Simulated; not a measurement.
This run works on a generated trial structure, not on a known crystal.

Input and command of a plane-wave DFT calculation:

```yaml
crystal:
  lattice:
    - [-2.9247241081, 2.9247241081, 5.837573957]
    - [2.9247241081, -2.9247241081, 5.837573957]
    - [2.9247241081, 2.9247241081, -5.837573957]
  atoms:
    - { symbol: Zn, position: [0.0, 0.0, 0.0] }
    - { symbol: Zn, position: [0.25, 0.75, 0.5] }
    - { symbol: Zn, position: [0.75, 0.25, 0.5] }
    - { symbol: Cd, position: [0.5, 0.5, 0.0] }
    - { symbol: Se, position: [0.1053648447, 0.1053648447, 0.4726076942] }
    - { symbol: Se, position: [0.3672428495, 0.8946351553, 0.0] }
    - { symbol: Se, position: [0.6327571505, 0.6327571505, 0.5273923058] }
    - { symbol: Se, position: [0.8946351553, 0.3672428495, 0.0] }
basis:
  ecutwfc: 420
kpoints:
  mp_grid: { grid: [8, 8, 8] }
hamiltonian:
  xc: pbe
scf:
  occupations: { method: gaussian, width: 0.02 }
output:
  forces: true
  stress: true
  eigenvalues: true
  write_density: true
  write_potential: true
  elf: true
  volumetric_format: npy
relax:
  adjacent_minimum: "off"
  f_tol: 0.01
  max_steps: 80
  cell: { stress_tol: 0.05 }
```

```bash
dft run input.yaml --threads 1 --pin off --max-ram 2560MiB --backend cpu --events-out ev --progress --plain --runs-dir out
```

Processor: Arm Neoverse V2, 1 thread, on a host shared with other jobs.

**Question.** Estimate time, memory and problem size.

**Answer.** About 4.3 min, peak memory 0.86 GiB. It solves 72 bands at 59 k points (after reduction by symmetry) with about 3891 plane waves (on the last cell), in 18 SCF iterations over 3 ionic steps.
